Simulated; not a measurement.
Computed with DFT PBE, scalar-relativistic, plane waves, PAW. Settings: cutoff 420 eV, Γ-centred meshes spaced at most about 0.3 Å⁻¹, and about 0.25 Å⁻¹ or finer for metals (2π included), Gaussian smearing. No spin polarisation.

Formation energies are uncorrected and refer to the elements' standard structures at the same level. The references include grey tin.

Temperature and zero-point effects are left out. The comparison covers the computed candidates alone. These runs have no spin–orbit coupling, which can matter for Ta.

A search for Ta₂Al₃Sn gave 6 distinct relaxed structures. Coordination counts all near atoms (those within 1.25 times the shortest distance at each site; a slash parts the counts of unlike sites). Cells relaxed within their symmetry can be saddle points.

Problem. Which structure of Ta₂Al₃Sn came out lowest?

Solution. The one with space group Amm2 (No. 38), reached from: a relaxed cell, shaken at random and relaxed again. It has a = 4.829 Å, b = 8.860 Å, c = 5.016 Å, 17.9 Å³/atom, no gap on the mesh. Ta is surrounded by 7 Al at 2.87–2.98 Å, 3 Ta at 2.88–3.01 Å and 2 Sn at 2.96 Å; around Al on a site of symmetry m lie 5 Al at 2.85–3.07 Å, 3 Sn at 2.90–2.97 Å and 4 Ta at 2.91–2.93 Å; Al on a site of symmetry mm2 is surrounded by 6 Ta at 2.87–2.98 Å, 4 Al at 2.96 Å and 2 Sn at 2.99 Å; Sn is surrounded by 8 Al at 2.90–2.99 Å and 4 Ta at 2.96 Å. Its energy over the elements is −0.08 eV/atom. Whether it is stable depends on the other phases of the system, which aren't compared here. An observed structure of this formula, if there is one, may be missing.

```xyz
6
Lattice="4.8294 0.0000 0.0000 0.0000 4.4302 2.5078 0.0000 -4.4302 2.5078" Properties=species:S:1:pos:R:3 pbc="T T T"
Ta    0.0000    1.5065    1.6637
Ta    0.0000   -1.5065    1.6637
Al    2.4147    2.8963    2.5048
Al    2.4147   -2.8963    2.5048
Al    0.0000    0.0000    4.2352
Sn    2.4147    0.0000    2.4746
```

Problem. How much higher is the P-62m structure with 18.1 Å³/atom and coordination Ta 12, Al 12, Sn 12 (reached from: a relaxed cell, shaken at random and relaxed again)?

Solution. 13 meV/atom. It has no gap on its mesh.

Problem. How much higher is the P-4m2 structure with 18.2 Å³/atom and coordination Ta 9, Al 9/12, Sn 12 (reached from: Mn3CoAs2 type (P-4m2))?

Solution. 280 meV/atom. It has no gap on its mesh.

Some candidate types were left out of the draw beforehand, so a known form may be missing.
